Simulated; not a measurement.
Competing defect configurations in chalcopyrite AgGaS2, charge 0

Calculated with an electronic-structure code (density functional theory, PAW, plane waves); no spin–orbit coupling unless a column names it. Supercell Ag16Ga16S32, charge 0, a = 11.304 Å, b = 11.304 Å, c = 10.496 Å, α = 90.00°, β = 90.00°, γ = 90.00°, the single k point (¼, ¼, ¼) without its symmetry partners. All starts hold the same atoms, so total energies compare directly. Each was relaxed with PBEsol in a fixed cell; other functionals are single points on PBEsol atoms.

Starts (places in fractions of the cell):
- start 1: Ag started on a Ga site and Ga started on a Ag site, 4.00 Å apart on the ideal sites at (0.500, 0.500, 0.500; 0.250, 0.250, 0.500)
- start 2: Ag started on a Ga site and Ga started on a Ag site, 3.86 Å apart on the ideal sites at (0.500, 0.500, 0.500; 0.500, 0.250, 0.250)
- start 3: Ag started on a Ga site and Ga started on a Ag site, 5.25 Å apart on the ideal sites at (0.500, 0.500, 0.500; 0.500, 0.500, 0.000)

Question: Which start is likely to end lowest, and by about how much?

Answer: PBEsol: start 1, by 0.07 eV over the next; r²SCAN: start 1, by 0.11 eV over the next.

```
  start  PBEsol energy above the lowest (eV)  r²SCAN energy above the lowest (eV)  moment (μB; PBEsol, r²SCAN)    nearest atoms at the end (Å)
start 1                                 0.00                                 0.00                  0 (no spin)  S 2.42, S 2.44, S 2.47, S 2.48
start 2                                 0.07                                 0.11                  0 (no spin)  S 2.41, S 2.44, S 2.45, S 2.49
start 3                                 0.44                                 0.52                  0 (no spin)  S 2.43, S 2.44, S 2.45, S 2.45
```

The functionals agree on the lowest. By r²SCAN the Boltzmann weight of the second against the lowest is about 0.3 at 1000 K, before site counts and vibrations. These cells hold the atoms of the perfect crystal, which lies lower still; ends that have partly healed gain by that. In start 3 the two lie half a cell apart, so each meets a partner on both sides.

Nearest atoms count from the first placed atom, else from the first vacant site. Each end is a point of small forces, not tested as a minimum, and a lower structure may exist that no start reached.

Wall time of the runs with 64 atoms in the input: r2SCAN single point (3 runs), 7.5 to 9.8 s each; PBEsol relaxation (3 runs), 10 to 21 s each. They ran on one NVIDIA GB300 GPU, with 8 threads of Arm Neoverse V2. Launch command: `dft run in.yaml --threads 8 --pin off --max-ram 118750MiB --runs-dir r --events-out ev --progress --plain --backend cuda --devices 0,`. Each time covers all that its run computed. The hosts were shared with other jobs. The program was a development build.
